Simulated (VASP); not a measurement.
NaCr:

```xyz
2
Lattice="3.2638 0.0000 0.0000 0.0000 3.2638 0.0000 0.0000 0.0000 3.2638" Properties=species:S:1:pos:R:3 pbc="T T T"
Na    1.6319    1.6319    1.6319
Cr    0.0000    0.0000    0.0000
```

The cell was built by a generator and needn't be a form met in nature.

| Item | Value |
| --- | --- |
| Program | VASP 6.6.1 |
| Task | relaxation of cell and atoms |
| Functional | PBE |
| Potentials or basis | VASP PAW PBE potentials, release 64 (Na_pv, Cr_pv) |
| Cutoff | 600 eV |
| k mesh | 8 × 8 × 8 |
| Occupations | methfessel-paxton, width 0.2 eV |
| Spin | collinear spin, ferromagnetic start |
| Starting moments | [0.0, 3.0] μB |

At the start: pressure 15.5 GPa; volume 17.38 Å³/atom.

Problem. How do energy, volume and symmetry change on relaxing?

Solution. Over 6 steps the energy falls by 264.2 meV/atom and the volume is 25.03 Å³/atom (+44.0 %); space group Pm-3m (No. 221, to 0.05 Å); moment 4.94 μB per cell.

The path:
| step | energy change (eV) | largest force (eV/Å) | pressure (GPa) | volume (Å³) |
| --- | --- | --- | --- | --- |
| 1 | 0.0000 | 0.0000 | 15.50 | 34.77 |
| 2 | -0.4577 | 0.0000 | 3.38 | 43.94 |
| 3 | -0.5207 | 0.0000 | 1.09 | 47.81 |
| 4 | -0.4882 | 0.0000 | -1.95 | 56.22 |
| 5 | -0.5283 | 0.0000 | -0.10 | 50.41 |
| 6 | -0.5283 | 0.0000 | 0.02 | 50.06 |

Final structure:
```
Na Cr
1.0
     3.68549    0.00000    0.00000
     0.00000    3.68549    0.00000
     0.00000    0.00000    3.68549
Na Cr
1 1
Direct
  0.50000 0.50000 0.50000
  0.00000 0.00000 0.00000
```

Caveat: the volume moved by over 15 % at a fixed basis, so the end points are rough.

Cost: the PBE cell relaxation behind this (2 atoms in its input) took 5.8 min of wall time on one MPI rank of Intel Xeon Platinum 8175M (Skylake/Cascade Lake). Command: `mpirun -np 1 vasp_std > vasp.out`. The host was shared with other jobs, which can slow a run.
